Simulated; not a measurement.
CGeFF as a chair-type functionalised monolayer, relaxed with r2SCAN: 5 runs in a PAW code, each a calculation of independent-particle optics. The sheet's in-plane cell has a = 3.297 Å, b = 3.297 Å (γ = 120.0°), and its outermost atoms lie 3.71 Å apart along the normal. Around C lie 1 F at 1.41 Å; around Ge lie 1 F at 1.72 Å; around F lie 1 C at 1.41 Å; around F lie 1 Ge at 1.72 Å. The cell comes from a prototype generator: it can be a known phase or a hypothetical one. Spin polarisation is off.

```
CELL_PARAMETERS angstrom
3.29739 0.00000 0.00000
-1.64869 2.85562 0.00000
0.00000 0.00000 30.66227
ATOMIC_POSITIONS crystal
C 0.33333 0.66667 0.33493
Ge 0.66667 0.33333 0.31593
F 0.33333 0.66667 0.38094
F 0.66667 0.33333 0.25996
```
The sheet repeats along a and b alone.

On meshes this coarse, single peaks can be features of the mesh. No local fields, no excitons; the zone sum runs over the cells of the mesh, and ε∞ includes the bands left out of the spectrum. Up to four peaks are listed, those above 15 % of the tallest and inside the complete range; the four can differ from row to row. Rows marked drawn have settings drawn at random (some not listed).

| functional | k mesh | broadening (eV) | scissors (eV) | range (eV) | settings | direct gap on the mesh before scissors (eV) | ε∞ xx | ε∞ yy | ε∞ zz | complete up to (eV) | tallest peaks of mean ε₂ (eV) |
| --- | --- | --- | --- | --- | --- | --- | --- | --- | --- | --- | --- |
| PBE | 6×6×1 | 0.1 | 0.00 | 0–14 | chosen | 1.86 | 1.68 | 1.68 | 1.42 | 14.0 | 4.70 5.35 6.95 9.10 |
| r2SCAN | 6×6×1 | 0.1 | 0.00 | 0–14 | chosen | 2.16 | 1.62 | 1.62 | 1.38 | 14.0 | 5.10 5.85 7.35 7.60 |
| PBE | 6×6×1 | 0.1 | 1.24 (to HSE06) | 0–14 | chosen | 1.86 | 1.56 | 1.56 | 1.38 | 14.0 | 5.95 6.55 8.20 10.30 |
| PBEsol | 6×6×1 | 0.03 | 1.00 | 0.5–20 | drawn | 1.75 | 1.60 | 1.60 | 1.39 | 20.0 | 5.60 6.30 7.70 7.90 |
| r2SCAN | 6×6×1 | 0.15 | 0.00 | 0–30 | drawn | 2.16 | 1.62 | 1.62 | 1.38 | 30.0 | 5.20 5.80 7.40 9.80 |

A sheet's ε refers to the whole height of the cell: ε − 1 falls as one over that height, zz lacks the depolarisation, and means are over the plane.

Spin-orbit coupling is left out.

Run times: 5 timed runs behind this (inputs of 4 atoms) took 14 to 60 s of wall time each (median 21 s), on 2 threads of AMD EPYC 7R13 (Zen 3). Launch command: `dft run input.yaml --threads 2 --pin off --max-ram 20275MiB --backend cpu --events-out ev --progress --plain --runs-dir out`. The hosts were shared with other jobs. The program was a development build.
